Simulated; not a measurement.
Piezoelectric tensor of BaO

Theory: DFT PBEsol, scalar-relativistic, plane waves, PAW. Settings: 420 eV plane-wave cutoff, Γ-centred 8×8×8 mesh, fixed occupations. No spin polarisation.

The cell is fixed (symmetry leaves no force on the atoms) and stands under 0.0 GPa:
```
Ba O
1.0
     0.00000    2.93070    2.93070
     2.93070    0.00000    2.93070
     2.93070    2.93070    0.00000
Ba O
1 1
Direct
  0.00000 0.00000 0.00000
  0.25000 0.25000 0.25000
```

The cell is the ideal cubic zincblende prototype; this isn't the usual structure of the compound.

**Question.** Give the relaxed-ion proper piezoelectric stress tensor e_iJ (C/m², Voigt columns xx yy zz yz xz xy).

**Answer.**
```
x   0.000 0.000 0.000 0.066 0.000 0.000
y   0.000 0.000 0.000 0.000 0.066 0.000
z   0.000 0.000 0.000 0.000 0.000 0.066
```
Signs follow the orientation of the cell as given.

**Question.** With the elastic constants (GPa, Voigt order)
C11 = 60.2, C12 = 51.2, C13 = 51.2, C22 = 60.2, C23 = 51.2, C33 = 60.2, C44 = 16.8, C55 = 16.8, C66 = 16.8 GPa; the others vanish.
find the strain coefficients d = e·C⁻¹ (pC/N).

**Answer.**
```
x   0.00 0.00 0.00 3.89 0.00 0.00
y   0.00 0.00 0.00 0.00 3.89 0.00
z   0.00 0.00 0.00 0.00 0.00 3.89
```

Timing: the PBEsol elastic-constant run behind this (2 atoms in its input) took 2.2 min (wall time) on one thread (processor not recorded). Launch command: `dft run input.yaml --threads 1 --pin off --max-ram 1228MiB --backend cpu --events-out ev --progress --plain --runs-dir out`. The program was a development build.
